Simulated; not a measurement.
## Where the states of MgBr$_{2}$ lie

Space group P-3m1 (No. 164). a = 3.884 Å, b = 3.884 Å, c = 7.271 Å, α = 90.00°, β = 90.00°, γ = 120.00°
```json
{"atom": "Mg", "site": "1a", "symmetry": "-3m.", "x": "0.0000", "y": "0.0000", "z": "0.0000"}
{"atom": "Br", "site": "2d", "symmetry": "3m.", "x": "0.3333", "y": "0.6667", "z": "0.2072"}
```

The runs use the primitive cell with vectors (3.884, 0.000, 0.000), (-1.942, 3.364, 0.000), (0.000, 0.000, 7.271) Å, to which the k mesh refers.

Symmetry: P-3m1, No. 164, trigonal system. Conventional cell: a = 3.884 Å, b = 3.884 Å, c = 7.271 Å, α = 90.00°, β = 90.00°, γ = 120.00°. Mg (site symmetry -3m) has 6 Br at 2.70 Å as nearest neighbours. Around Br (site symmetry 3m) lie 3 Mg at 2.70 Å.

The structure comes from a relaxation in the same program, started in the CdI2 type, and has space group P-3m1. Whether it is a known phase or the ground state wasn't checked.

Computed with DFT, PBE, all-electron LAPW, scalar-relativistic.

The runs use a Γ-centred 11×11×6 k mesh, Fermi–Dirac smearing of 0.05 eV, basis error target 1 meV/atom, no spin polarisation.

States per eV and cell, averaged over 0.4 eV, from -3.1 to 6.7 eV, with energies (bin centres) from the valence-band top; empty bins are left out. The partial columns, the largest 3 alone, are projections on Löwdin-orthogonalised atomic shells (those that the program's projection atoms carry: the occupied ones and, for some elements, an empty d or f shell; other empty shells have no column), summed over atoms of an element. Weights on diffuse s and p shells depend on that basis and aren't pure angular character.

```
E (eV)  total  Br 4p  Mg 3s  Br 4s
  -3.0   2.88   2.19   0.61   0.05
  -2.6   3.53   3.00   0.35   0.12
  -2.2   2.31   2.23   0.01   0.01
  -1.8   1.61   1.54   0.02   0.00
  -1.4   3.70   3.58   0.02   0.00
  -1.0   3.88   3.78   0.02   0.01
  -0.6   7.03   6.94   0.01   0.01
  -0.2   5.06   5.01   0.00   0.00
   4.6   0.03   0.01   0.02   0.01
   5.0   0.15   0.03   0.09   0.02
   5.4   0.65   0.12   0.38   0.04
   5.8   1.95   0.39   1.09   0.08
   6.2   2.37   0.49   1.28   0.06
   6.6   0.83   0.01   0.03   0.00
```

(1) Which of the resolved shells contributes most in the top eV of the valence band?

Results:

(1) Br 4p, with 99 % of all states there; Mg 3s follows with 0 %.

The run behind this (3 atoms in its input) needed 29 s (wall time) on one thread of Intel Xeon 6975P-C (Granite Rapids), with a peak memory of 0.54 GiB. Command: `dft run input.yaml --threads 1 --pin off --max-ram 3072MiB --backend cpu --events-out ev --progress --plain --runs-dir out`. The host was shared, and the program was a development build.
